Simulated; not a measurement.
BaO, NiAs type, relaxed with r2SCAN, was run in a PAW code under altered settings. All numbers are computed, without spin polarisation but where a row says otherwise.

```
CELL_PARAMETERS angstrom
3.81109 0.00000 0.00000
-1.90554 3.30050 0.00000
0.00000 0.00000 6.72726
ATOMIC_POSITIONS crystal
Ba 0.00000 0.00000 0.00000
Ba 0.00000 0.00000 0.50000
O 0.33333 0.66667 0.25000
O 0.66667 0.33333 0.75000
```

The base run's other keys:
```yaml
kpoints:
  mp_grid: { grid: [6, 6, 2] }
hamiltonian:
  xc: hse06
scf:
  occupations: { method: fixed }
  n_extra_bands: 5
```

It takes 12 iterations with 1643 plane waves at 420 eV and 14 k points, and leaves a mean stress of -0.45 GPa. The gap over this mesh is 3.649 eV. It ran on 4 threads of Arm Neoverse N1 (shared host).

Outcomes, with energy and stress as changes against the base:
```csv
setting,outcome,ΔF (meV/atom),Δ mean stress (GPa),gap on the mesh (eV),iterations,wall time
"PBE hybrid, exx coeff 0.4, omega 0.2078 1/Å",converged,–,-0.9,4.493,13,27 s
scf.occupations: fermi_dirac 0.2,converged,0.0,0.0,3.649,13,27 s
```
A dash marks a value that wasn't obtained or can't be compared. Stress is positive in compression. The base took 26 s. The base's mesh is coarse for a hybrid, so its own values aren't converged.

- PBE hybrid, exx coeff 0.4, omega 0.2078 1/Å. That is 40 % exact exchange, screened with ω = 0.2078 1/Å, against HSE06's 25 % screened at 0.208 1/Å. The mean stress moves by -0.9 GPa and the gap on the mesh by +0.844 eV (to 4.493). Totals of different functionals aren't comparable.

Within 1 meV an atom, 0.1 GPa and 0.005 eV of the base stay: scf.occupations: fermi_dirac 0.2.

The runs are scalar-relativistic, without spin-orbit coupling.

The stress of a hybrid is loosely converged in these runs.

The meshes of the hybrids are coarse, so their gaps aren't converged to the digits shown.
